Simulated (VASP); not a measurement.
Runs of VASP 6.6.1 on TcS2. The structure is monoclinic, space group C2/m (No. 12). The conventional cell has a = 6.283 Å, b = 3.852 Å, c = 4.430 Å, α = 90.00°, β = 90.04°, γ = 90.00°. Tc (site symmetry 2/m) is surrounded by 6 S at 2.34 to 2.60 Å. S (site symmetry m) has 3 Tc at 2.34 to 2.60 Å as nearest neighbours. The cell comes from a database or a generator and needn't be the stable form of this composition.

```tsv
level	spin	U	further INCAR settings	gap on the mesh (eV)	pressure (GPa)	moment (μB)	largest force (eV/Å)
PBEsol	collinear, random start	-	ALGO = Fast; EDIFF = 1e-06; NBANDS = 24	none	-10.0	1.88	1.38
PBE+U	collinear, random start	Tc d U = 8 eV	ALGO = Normal; EDIFF = 1e-06	none	12.5	3.01	1.32
PBE+U	off	Tc d U = 8 eV	ALGO = Normal; EDIFF = 1e-06	none	3.9	-	(c)
PBEsol+U	collinear, random start	Tc d U = 8 eV	ALGO = Fast; EDIFF = 1e-06	none	7.4	3.01	(b)
PBE+U	collinear, random start	Tc d U = 6 eV	ALGO = Normal; EDIFF = 1e-06	none	(a)	3.01	1.40
PBEsol	collinear, ferromagnetic start	-	ALGO = Normal; EDIFF = 1e-06	none	-10.0	1.88	1.38
```

Alike in all rows: task single point; potentials or basis VASP PAW PBE potentials, release 64 (Tc_pv, S); cell as given; k mesh 6 × 6 × 4; cutoff (eV) 520; smearing gaussian 0.05 eV.

Problem. Fill in the values left out.

Solution. (a) 9.0; (b) 1.28; (c) 1.07.

Caveats: the PAW data sets were made with another functional, which shifts forces and pressure a little (some runs); forces of over 1 eV/Å show positions far from the minimum, so gaps and moduli don't describe the material at rest (some runs); U without spin polarisation on a metal has little footing (some runs).

A k mesh can miss the band edges, and the runs leave out spin-orbit coupling on Tc.

A gap of «none» marks a metal or a gap under the smearing width.

Not every run made on this cell is shown here.

Wall time of the runs with 3 atoms in the input: PBE+U single point (3 runs), 41 to 71 s each on one MPI rank of AMD EPYC 9R45 (Zen 5); PBEsol+U single point, 65 s on one MPI rank of Intel Xeon 6975P-C (Granite Rapids); PBEsol single point (2 runs), 51 s to 2.2 min each on one MPI rank of Intel Xeon 6975P-C (Granite Rapids). Launch command: `mpirun -np 1 vasp_std > vasp.out`. Each time covers all that its run computed. The hosts were shared with other jobs, which can slow a run.
